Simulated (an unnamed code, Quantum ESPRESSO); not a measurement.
# LiH(001): dielectric constant from slabs in a field, part 2 of 7

Wanted: electronic and ionic screening from finite-field slabs, the first being LiH(001), 5 layers.

Quantum ESPRESSO 7.5; plane-wave DFT, LDA, GBRV ultrasoft pseudopotentials; geometry by the unnamed code with PAW datasets.

So far: Starting point; Geometry from the unnamed code, 5 layers.

## Step 3: Ground state, 5 layers: no field

The slab without a field is the reference for all differences.

Level of this step: plane-wave DFT, LDA, GBRV ultrasoft pseudopotentials (Quantum ESPRESSO 7.5).

The input, n5.f0.in:

```
&control
  prefix = 'n5.f0'
  outdir = './out'
  pseudo_dir = './pseudo'
  calculation = 'scf'
  tprnfor = .true.
  tefield = .true.
  dipfield = .true.
/
&system
  ibrav = 0
  nat = 10
  ntyp = 2
  ecutwfc = 40
  ecutrho = 200
  occupations = 'fixed'
  edir = 3
  emaxpos = 0.97
  eopreg = 0.04
  eamp = 0.0
/
&electrons
  conv_thr = 1e-10
  mixing_beta = 0.5
  electron_maxstep = 120
/
ATOMIC_SPECIES
  Li  6.9400  li_lda_v1.4.uspp.F.UPF
  H   1.0080  h_lda_v1.4.uspp.F.UPF
CELL_PARAMETERS angstrom
  2.82842712470000 0.00000000000000 0.00000000000000
  0.00000000000000 2.82842712470000 0.00000000000000
  0.00000000000000 0.00000000000000 24.00000000000000
ATOMIC_POSITIONS crystal
  Li  0.000000000000 0.000000000000 0.335481629315
  H   0.500000000000 0.500000000000 0.333157298721
  Li  0.500000000000 0.500000000000 0.416594117981
  H   -0.000000000000 0.000000000000 0.416850447819
  Li  -0.000000000000 0.000000000000 0.499999968478
  H   0.500000000000 0.500000000000 0.500000070519
  Li  0.500000000000 0.500000000000 0.583405803976
  H   -0.000000000000 0.000000000000 0.583149634308
  Li  0.000000000000 0.000000000000 0.664518293867
  H   0.500000000000 0.500000000000 0.666842735015
K_POINTS automatic
  8 8 1 0 0 0
```

Run with:

```
OMP_NUM_THREADS=1 mpirun -n 4 pw.x -nk 4 -in n5.f0.in > n5.f0.out
```

Output:

```text
Program PWSCF v.7.5 starts
[citation notice left out]

     Parallel version (MPI & OpenMP), running on       4 processor cores
     Number of MPI processes:                 4
     Threads/MPI process:                     1

     MPI processes distributed on     1 nodes
[...]
Current dimensions of program PWSCF are:
     Max number of different atomic species (ntypx) = 10
     Max number of k-points (npk) =  40000
     Max angular momentum in pseudopotentials (lmaxx) =  4
     Presently no symmetry can be used with electric field

     K-points division:     npool     =       4
     Subspace diagonalization in iterative solution of the eigenvalue problem:
     a serial algorithm will be used

     G-vector sticks info
     --------------------
     sticks:   dense  smooth     PW     G-vecs:    dense   smooth      PW
     Sum         441     357    121                61509    44211    7983

     Using Slab Decomposition

     bravais-lattice index     =            0
     lattice parameter (alat)  =       5.3450  a.u.
     unit-cell volume          =    1295.6802 (a.u.)^3
     number of atoms/cell      =           10
     number of atomic types    =            2
     number of electrons       =        20.00
     number of Kohn-Sham states=           10
     kinetic-energy cutoff     =      40.0000  Ry
     charge density cutoff     =     200.0000  Ry
     scf convergence threshold =      1.0E-10
     mixing beta               =       0.5000
     number of iterations used =            8  plain     mixing
     Exchange-correlation=  SLA  PZ   NOGX NOGC
                           (   1   1   0   0   0   0   0)

     celldm(1)=   5.344953  celldm(2)=   0.000000  celldm(3)=   0.000000
     celldm(4)=   0.000000  celldm(5)=   0.000000  celldm(6)=   0.000000

     crystal axes: (cart. coord. in units of alat)
               a(1) = (   1.000000   0.000000   0.000000 )
               a(2) = (   0.000000   1.000000   0.000000 )
               a(3) = (   0.000000   0.000000   8.485281 )

     reciprocal axes: (cart. coord. in units 2 pi/alat)
               b(1) = (  1.000000  0.000000  0.000000 )
               b(2) = (  0.000000  1.000000  0.000000 )
               b(3) = (  0.000000  0.000000  0.117851 )

     PseudoPot. # 1 for Li read from file:
     ./pseudo/li_lda_v1.4.uspp.F.UPF
     Pseudo is Ultrasoft, Zval =  3.0
     Generated by new atomic code, or converted to UPF format
     Using radial grid of  751 points,  5 beta functions with:
                l(1) =   0
                l(2) =   0
                l(3) =   0
                l(4) =   1
                l(5) =   1
     Q(r) pseudized with 10 coefficients,  rinner =    1.150   1.150   1.150

     PseudoPot. # 2 for H  read from file:
     ./pseudo/h_lda_v1.4.uspp.F.UPF
     Pseudo is Ultrasoft, Zval =  1.0
     Generated by new atomic code, or converted to UPF format
     Using radial grid of  615 points,  2 beta functions with:
                l(1) =   0
                l(2) =   0
     Q(r) pseudized with  8 coefficients,  rinner =    0.700

     atomic species   valence    mass     pseudopotential
     Li                3.00     6.94000     Li( 1.00)
     H                 1.00     1.00800     H ( 1.00)

     No symmetry found

   Cartesian axes

     site n.     atom                  positions (alat units)
         1        Li     tau(   1) = (   0.0000000   0.0000000   2.8466560  )
         2        H      tau(   2) = (   0.5000000   0.5000000   2.8269334  )
         3        Li     tau(   3) = (   0.5000000   0.5000000   3.5349183  )
         4        H      tau(   4) = (   0.0000000   0.0000000   3.5370933  )
         5        Li     tau(   5) = (   0.0000000   0.0000000   4.2426404  )
         6        H      tau(   6) = (   0.5000000   0.5000000   4.2426413  )
         7        Li     tau(   7) = (   0.5000000   0.5000000   4.9503624  )
         8        H      tau(   8) = (   0.0000000   0.0000000   4.9481887  )
         9        Li     tau(   9) = (   0.0000000   0.0000000   5.6386247  )
        10        H      tau(  10) = (   0.5000000   0.5000000   5.6583482  )

     number of k points=    34
                       cart. coord. in units 2pi/alat
        k(    1) = (   0.0000000   0.0000000   0.0000000), wk =   0.0312500
        k(    2) = (   0.0000000   0.1250000   0.0000000), wk =   0.0625000
        k(    3) = (   0.0000000   0.2500000   0.0000000), wk =   0.0625000
        k(    4) = (   0.0000000   0.3750000   0.0000000), wk =   0.0625000
        k(    5) = (   0.0000000  -0.5000000   0.0000000), wk =   0.0312500
        k(    6) = (   0.1250000   0.0000000   0.0000000), wk =   0.0625000
        k(    7) = (   0.1250000   0.1250000   0.0000000), wk =   0.0625000
        k(    8) = (   0.1250000   0.2500000   0.0000000), wk =   0.0625000
        k(    9) = (   0.1250000   0.3750000   0.0000000), wk =   0.0625000
        k(   10) = (   0.1250000  -0.5000000   0.0000000), wk =   0.0625000
[...]
k(   34) = (  -0.5000000  -0.5000000   0.0000000), wk =   0.0312500

     Dense  grid:    61509 G-vectors     FFT dimensions: (  25,  25, 216)

     Smooth grid:    44211 G-vectors     FFT dimensions: (  24,  24, 192)

     Initial potential from superposition of free atoms

     starting charge      17.7462, renormalised to      20.0000

     negative rho (up, down):  9.305E-05 0.000E+00

     Adding external electric field

     Computed dipole along edir(3) :
        Dipole               -0.0000 Ry au,         -0.0000 Debye
        Dipole field         -0.0000 Ry au,

        Potential amp.        0.0000 Ry
        Total length         43.5393 bohr

     Starting wfcs are   30 randomized atomic wfcs

     Self-consistent Calculation

     iteration #  1     ecut=    40.00 Ry     beta= 0.50
     Davidson diagonalization with overlap
     ethr =  1.00E-02,  avg # of iterations =  1.0

     negative rho (up, down):  1.499E-05 0.000E+00

     Adding external electric field

     Computed dipole along edir(3) :
        Dipole               -0.0004 Ry au,         -0.0011 Debye
        Dipole field         -0.0000 Ry au,

        Potential amp.        0.0004 Ry
        Total length         43.5393 bohr

     total energy              =     -77.51317076 Ry
     estimated scf accuracy    <       0.80089372 Ry

[...]
iteration #  8     ecut=    40.00 Ry     beta= 0.50
[...]
negative rho (up, down):  1.060E-04 0.000E+00

[...]
Dipole               -0.0000 Ry au,         -0.0000 Debye
[...]
total energy              =     -77.53003471 Ry
     estimated scf accuracy    <       0.00002694 Ry

     iteration #  9     ecut=    40.00 Ry     beta= 0.50
[...]
negative rho (up, down):  1.061E-04 0.000E+00

[...]
Dipole               -0.0000 Ry au,         -0.0000 Debye
[...]
total energy              =     -77.53003452 Ry
     estimated scf accuracy    <       0.00000526 Ry

     iteration # 10     ecut=    40.00 Ry     beta= 0.50
[...]
negative rho (up, down):  1.062E-04 0.000E+00

[...]
Dipole                0.0000 Ry au,          0.0000 Debye
[...]
total energy              =     -77.53003505 Ry
     estimated scf accuracy    <       0.00000069 Ry

     iteration # 11     ecut=    40.00 Ry     beta= 0.50
[...]
negative rho (up, down):  1.061E-04 0.000E+00

[...]
Dipole               -0.0000 Ry au,         -0.0000 Debye
[...]
total energy              =     -77.53003498 Ry
     estimated scf accuracy    <       0.00000028 Ry

     iteration # 12     ecut=    40.00 Ry     beta= 0.50
[...]
negative rho (up, down):  1.061E-04 0.000E+00

[...]
Dipole               -0.0000 Ry au,         -0.0000 Debye
[...]
total energy              =     -77.53003507 Ry
     estimated scf accuracy    <       0.00000004 Ry

     iteration # 13     ecut=    40.00 Ry     beta= 0.50
[...]
negative rho (up, down):  1.060E-04 0.000E+00

[...]
Dipole               -0.0000 Ry au,         -0.0000 Debye
[...]
total energy              =     -77.53003507 Ry
     estimated scf accuracy    <       0.00000001 Ry

     iteration # 14     ecut=    40.00 Ry     beta= 0.50
[...]
negative rho (up, down):  1.060E-04 0.000E+00

[...]
Dipole                0.0000 Ry au,          0.0000 Debye
[...]
total energy              =     -77.53003507 Ry
     estimated scf accuracy    <          5.9E-10 Ry

     iteration # 15     ecut=    40.00 Ry     beta= 0.50
[...]
negative rho (up, down):  1.060E-04 0.000E+00

[...]
Dipole               -0.0000 Ry au,         -0.0000 Debye
[...]
total energy              =     -77.53003507 Ry
     estimated scf accuracy    <       0.00000001 Ry

     iteration # 16     ecut=    40.00 Ry     beta= 0.50
[...]
negative rho (up, down):  1.060E-04 0.000E+00

[...]
Dipole               -0.0000 Ry au,         -0.0000 Debye
[...]
total energy              =     -77.53003507 Ry
     estimated scf accuracy    <          5.8E-09 Ry

     iteration # 17     ecut=    40.00 Ry     beta= 0.50
[...]
negative rho (up, down):  1.060E-04 0.000E+00

[...]
Dipole               -0.0000 Ry au,         -0.0000 Debye
[...]
total energy              =     -77.53003507 Ry
     estimated scf accuracy    <          5.1E-09 Ry

     iteration # 18     ecut=    40.00 Ry     beta= 0.50
[...]
negative rho (up, down):  1.060E-04 0.000E+00

[...]
Dipole               -0.0000 Ry au,         -0.0000 Debye
[...]
total energy              =     -77.53003507 Ry
     estimated scf accuracy    <          1.7E-10 Ry

     iteration # 19     ecut=    40.00 Ry     beta= 0.50
[...]
negative rho (up, down):  1.060E-04 0.000E+00

[...]
Dipole               -0.0000 Ry au,         -0.0000 Debye
[...]
End of self-consistent calculation

          k = 0.0000 0.0000 0.0000 (  5515 PWs)   bands (ev):

   -45.9840 -45.9840 -45.8438 -45.7636 -45.7562  -7.8051  -7.1551  -6.1543
    -4.8909  -3.4372

          k = 0.0000 0.1250 0.0000 (  5581 PWs)   bands (ev):

   -45.9811 -45.9811 -45.8402 -45.7612 -45.7548  -7.6264  -6.9878  -6.0059
    -4.7783  -3.4087

          k = 0.0000 0.2500 0.0000 (  5561 PWs)   bands (ev):

   -45.9742 -45.9742 -45.8312 -45.7553 -45.7515  -7.0989  -6.5062  -5.6051
    -4.5333  -3.5023

          k = 0.0000 0.3750 0.0000 (  5535 PWs)   bands (ev):

   -45.9672 -45.9672 -45.8219 -45.7494 -45.7484  -6.2590  -5.7956  -5.1257
    -4.4585  -4.0807

          k = 0.0000-0.5000 0.0000 (  5526 PWs)   bands (ev):

   -45.9644 -45.9643 -45.8180 -45.7472 -45.7470  -5.2490  -5.2459  -5.2305
    -4.6980  -4.6971

          k = 0.1250 0.0000 0.0000 (  5581 PWs)   bands (ev):

   -45.9811 -45.9811 -45.8402 -45.7612 -45.7548  -7.6264  -6.9878  -6.0059
    -4.7783  -3.4087

[...]
highest occupied level (ev):    -1.9795

!    total energy              =     -77.53003507 Ry
     estimated scf accuracy    <          9.7E-11 Ry

     The total energy is the sum of the following terms:
     one-electron contribution =    -505.26172143 Ry
     hartree contribution      =     246.88541729 Ry
     xc contribution           =     -19.59542344 Ry
     ewald contribution        =     200.44169251 Ry
     electric field correction =       0.00000000 Ry

     convergence has been achieved in  19 iterations

     Forces acting on atoms (cartesian axes, Ry/au):

     atom    1 type  1   force =    -0.00000001   -0.00000001    0.00222094
     atom    2 type  2   force =     0.00000000    0.00000000    0.00333260
     atom    3 type  1   force =    -0.00000000    0.00000000   -0.00005768
     atom    4 type  2   force =     0.00000001    0.00000000   -0.00017868
     atom    5 type  1   force =     0.00000001    0.00000001    0.00000032
     atom    6 type  2   force =    -0.00000000   -0.00000000   -0.00000038
     atom    7 type  1   force =    -0.00000000    0.00000000    0.00005825
     atom    8 type  2   force =     0.00000001   -0.00000000    0.00017801
     atom    9 type  1   force =    -0.00000002   -0.00000000   -0.00222044
     atom   10 type  2   force =     0.00000000   -0.00000000   -0.00333294

     Total force =     0.005670     Total SCF correction =     0.000015

[...]
=------------------------------------------------------------------------------=
   JOB DONE.
=------------------------------------------------------------------------------=
```

Read from the output:

```
free energy                    : -1054.8499 eV
dipole along the normal        : 0 e·Å
valence top, on the run's zero : -1.980 eV
```

The run needed 19 iterations to bring the estimated error under 1e-10 Ry; the largest force on any atom, held or free, is 0.09 eV/Å.

## Step 4: Electrostatic potential, 5 layers

The vacuum level is read from the electrostatic potential (plot_num = 11), averaged over planes.

The input, n5.f0.pot.in:

```
&inputpp
  prefix = 'n5.f0'
  outdir = './out'
  filplot = 'n5.f0.pot.dat'
  plot_num = 11
/
```

Run with:

```
OMP_NUM_THREADS=1 mpirun -n 4 pp.x -in n5.f0.pot.in > n5.f0.pot.out
```

Output:

```text
[banner, memory and clock lines left out]
Program POST-PROC v.7.5 starts

          URL

     ./out/n5.f0.save/

     IMPORTANT: XC functional enforced from input :
     Exchange-correlation= PZ
                           (   1   1   0   0   0   0   0)
     Any further DFT definition will be discarded
     Please, verify this is what you really want

     negative rho (up, down):  1.060E-04 0.000E+00

     Adding external electric field

     Computed dipole along edir(3) :
        Dipole               -0.0000 Ry au,         -0.0000 Debye
        Dipole field         -0.0000 Ry au,

        Potential amp.        0.0000 Ry
        Total length         43.5393 bohr

     Calling punch_plot, plot_num =  11

     Adding external electric field

     Computed dipole along edir(3) :
        Dipole               -0.0000 Ry au,         -0.0000 Debye
        Dipole field         -0.0000 Ry au,

        Potential amp.        0.0000 Ry
        Total length         43.5393 bohr

     Writing data to file  n5.f0.pot.dat
     Message from routine chdens:
     namelist plot not found or invalid, exiting
```

Numbers from this step:

```
slope of the potential above                                          : 3.32e-5 eV/Å
upper vacuum line continued to the top atoms, over the valence top    : 4.185 eV
slope of the potential below                                          : -2.47e-5 eV/Å
lower vacuum line continued to the bottom atoms, over the valence top : 4.185 eV
vacuum level at the upper face over the valence top of the mesh       : 4.185 eV
vacuum level at the lower face over the valence top of the mesh       : 4.185 eV
```

Electrostatic potential energy of an electron, with the sawtooth; zero at the highest filled level of the SCF mesh. Table of potential energy, planar mean by z:

```
z (Å)  potential energy, planar mean (eV)
  0.0                                4.19
  0.5                                4.18
  1.0                                4.18
  1.5                                4.18
  2.0                                4.18
  2.5                                4.18
  3.0                                4.18
  3.5                                4.18
  4.0                                4.18
  4.5                                4.18
  5.0                                4.18
  5.5                                4.17
  6.0                                4.11
  6.5                                3.91
  7.0                                3.19
  7.5                               0.615
  8.0                               -3.20
  8.5                             -0.0272
  9.0                                2.20
  9.5                               0.192
 10.0                               -3.29
 10.5                               0.167
 11.0                                2.23
 11.5                               0.151
 12.0                               -3.33
 12.5                               0.151
 13.0                                2.23
 13.5                               0.167
 14.0                               -3.29
 14.5                               0.193
 15.0                                 2.2
 15.5                             -0.0272
 16.0                               -3.20
 16.5                               0.615
 17.0                                3.19
 17.5                                3.91
 18.0                                4.11
 18.5                                4.17
 19.0                                4.18
 19.5                                4.18
 20.0                                4.18
 20.5                                4.18
 21.0                                4.19
 21.5                                4.19
 22.0                                4.19
 22.5                                4.19
 23.0                                4.19
 23.5                                4.19
```

The vacuum is flat to 0.1 meV/Å, so its level is well defined. Inside the slab the curve depends on the local part of the pseudopotentials; only the vacuum level has a meaning of its own.

[end of part 2 of 7]

[Logs are printed without paths, hosts, clocks, repeated set-up lines and the standing remarks that a program may print on its own settings, such as how far it seeks lower states.]

[Hosts, paths, dates, database ids (printed as entryN), source tags and the programs' standing remarks are cut or masked in the printed files.]

[Maps of the electrostatic potential energy from the unnamed code leave out the sawtooth potential of an applied field or a dipole correction, so their vacuum need not be flat; planar profiles and work functions include it.]
